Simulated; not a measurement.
## Ba₂TeMo₂ polymorphs, one row open

Method: DFT PBE, scalar-relativistic, plane waves, PAW. All cells share a 420 eV cutoff and Γ-centred k meshes spaced about 0.3 Å⁻¹ or finer (0.25 for metals, 2π included). No spin polarisation.

All energies are static (0 K, no zero-point motion). Rows are sorted by volume; energies count from the lowest form computed. Coordination counts Ba or Mo atoms around Te (for each partner element, those within 1.25 times its shortest distance or 1.15 times the sum of covalent radii, where it is the nearest in units of that sum or under 1.3).

```csv
row,form,source,atoms,coordination,V (Å³/atom),gap on mesh (eV),ΔE (meV/atom)
1,I4/mmm,invented,5,Te 8,28.8,0,0
2,Cmmm,invented,5,Te 10,30.1,0,66
3,Immm,invented,5,Te 8,31.4,0,216
4,P4/mbm,invented,10,Te 12,31.5,0,?
5,P-3m1,invented,5,Te 6,33.4,0,162
```

The cell of row 4:

```xyz
10
Lattice="7.9921 0.0000 0.0000 0.0000 7.9921 0.0000 0.0000 0.0000 4.9380" Properties=species:S:1:pos:R:3 pbc="T T T"
Ba    1.5417    5.5378    2.4690
Ba    2.4543    1.5417    2.4690
Ba    6.4504    2.4543    2.4690
Ba    5.5378    6.4504    2.4690
Te    0.0000    0.0000    0.0000
Te    3.9961    3.9961    0.0000
Mo    3.2628    7.2589    0.0000
Mo    0.7332    3.2628    0.0000
Mo    4.7293    0.7332    0.0000
Mo    7.2589    4.7293    0.0000
```

Q: How far above the lowest form does the open row lie?

A: 257 meV/atom, which puts it above row 3, the highest in the table. Counting Ba or Mo atoms around Te, row 4 has Te 12 and the lowest form (row 1) has Te 8.

An observed structure of this formula, if there is one, may be missing.

Spin–orbit coupling, which can matter for Te, is left out. Cells relaxed within their symmetry can be saddle points. Some types were kept out of the candidates beforehand, so the set may lack a known form.

Timing: 11 of the runs behind this (1 unconverged or failed) lasted 66 s to 27 min of wall time each (median 3.7 min), on 1 to 3 threads of Arm Neoverse V1. Among them: PBE cell relaxation (9 runs, 5 to 10 atoms), 66 s to 5.9 min each on one thread; PBE phonon run, 27 min on 3 threads. Launch command of the longest: `dft run input.yaml --threads 3 --pin off --max-ram 7680MiB --backend cpu --events-out ev --progress --plain --runs-dir out`. The times give a sense of scale, and aren't a controlled comparison. The hosts were shared, and the program was a development build.
